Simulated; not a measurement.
Input and output of a relaxation of cell and atoms on PtTeSe3 on the sites of NaNbO3 (No. 148) (PBEsol). The start is a rough guess from atomic radii.

```yaml
crystal:
  lattice:
    - [3.46475855, 2.00037928, 6.64948825]
    - [-3.46475855, 2.00037928, 6.64948825]
    - [0.0, -4.00075856, 6.64948825]
  atoms:
    - { symbol: Te, position: [0.64242836, 0.64242836, 0.64242836] }
    - { symbol: Te, position: [0.35757164, 0.35757164, 0.35757164] }
    - { symbol: Pt, position: [0.85253969, 0.85253969, 0.85253969] }
    - { symbol: Pt, position: [0.14746031, 0.14746031, 0.14746031] }
    - { symbol: Se, position: [0.03143485, 0.80966202, 0.4389286] }
    - { symbol: Se, position: [0.80966202, 0.4389286, 0.03143485] }
    - { symbol: Se, position: [0.4389286, 0.03143485, 0.80966202] }
    - { symbol: Se, position: [0.96856515, 0.19033798, 0.5610714] }
    - { symbol: Se, position: [0.19033798, 0.5610714, 0.96856515] }
    - { symbol: Se, position: [0.5610714, 0.96856515, 0.19033798] }
kpoints:
  mp_grid: { grid: [4, 4, 4] }
hamiltonian:
  xc: pbesol
scf:
  occupations: { method: fermi_dirac, width: 0.03 }
relax:
  f_tol: 0.01
  cell: {}
  max_steps: 120
```

In the abridged output below, numbers in square brackets stand for lines, or ends of lines, that were taken out.
```
Functional definition: PBEsol
Crystal: 10 atoms, lattice volume = 276.519 Å³
[1]
Bands: 99, of which v1, the nominal top of the filled ones, is band 82 counted from 1 (81 counted from 0)
[2]
relax step 1: F+E_penalty+E_count = -71115.31285195 eV  max|allowed force component| = 1.885e0 eV/Å  Δτ_max = 0.0000 Å  P = -6.249 GPa  Ω = 276.519 Å³
--- Relaxed structure (9 steps of the walk, 9 accepted, 1 SCFs on fresh bases) ---
[3]
```

Question: What stood in the gaps? They hold the relaxed structure, cutoff and plane waves at Γ, the symmetry found.

Answer:
```
[1]
Basis set: ecut = 420 eV, 5429 PW (Γ)
[2]
Symmetry: 6 space group operations
Space group: R-3 (ITA 148)
[3]
  F+E_penalty+E_count = -71116.75198152 eV   max|allowed force component| = 8.172e-3 eV/Å
  cell:  # Å, volume = 244.9325 Å³
    - [3.307114, 1.909363, 6.464837]
    - [-3.307114, 1.909363, 6.464837]
    - [0.000000, -3.818726, 6.464837]
  atoms:
    - { symbol: Te, position: [0.636842, 0.636842, 0.636842] }
    - { symbol: Te, position: [0.363158, 0.363158, 0.363158] }
    - { symbol: Pt, position: [0.834435, 0.834435, 0.834435] }
    - { symbol: Pt, position: [0.165565, 0.165565, 0.165565] }
    - { symbol: Se, position: [0.043781, 0.804762, 0.428639] }
    - { symbol: Se, position: [0.804762, 0.428639, 0.043781] }
    - { symbol: Se, position: [0.428639, 0.043781, 0.804762] }
    - { symbol: Se, position: [0.956219, 0.195238, 0.571361] }
    - { symbol: Se, position: [0.195238, 0.571361, 0.956219] }
    - { symbol: Se, position: [0.571361, 0.956219, 0.195238] }
```
Only the leading digits can be foreseen; the rest is this run's record.

The walk took 9 steps, besides SCFs solved again on a fresh basis, and changed the volume by -11.4 %. The last SCF, on a fresh basis, lies 144 meV an atom below the first. At the end: space group R-3 (No. 148), trigonal; a = 6.614 Å, c = 19.395 Å in the conventional setting, 24.49 Å³ an atom. Around Te lie 6 Se at 2.79–3.13 Å; around Pt lie 6 Se at 2.52 Å; around Se lie 2 Pt at 2.52 Å and 2 Te at 2.79–3.13 Å.

Command: `dft run input.yaml --threads 4 --pin off --max-ram 4608MiB --backend cpu --events-out ev --progress --plain --runs-dir out`. It took 41 s on 4 threads of Arm Neoverse V2, on a shared host, load about 0.4 per core; peak host memory 1.1 GiB.

No spin polarisation. The prototype was imposed, so other structures may be more stable.

Spin-orbit coupling is left out, which matters wherever the heavy atoms make up the band edges.
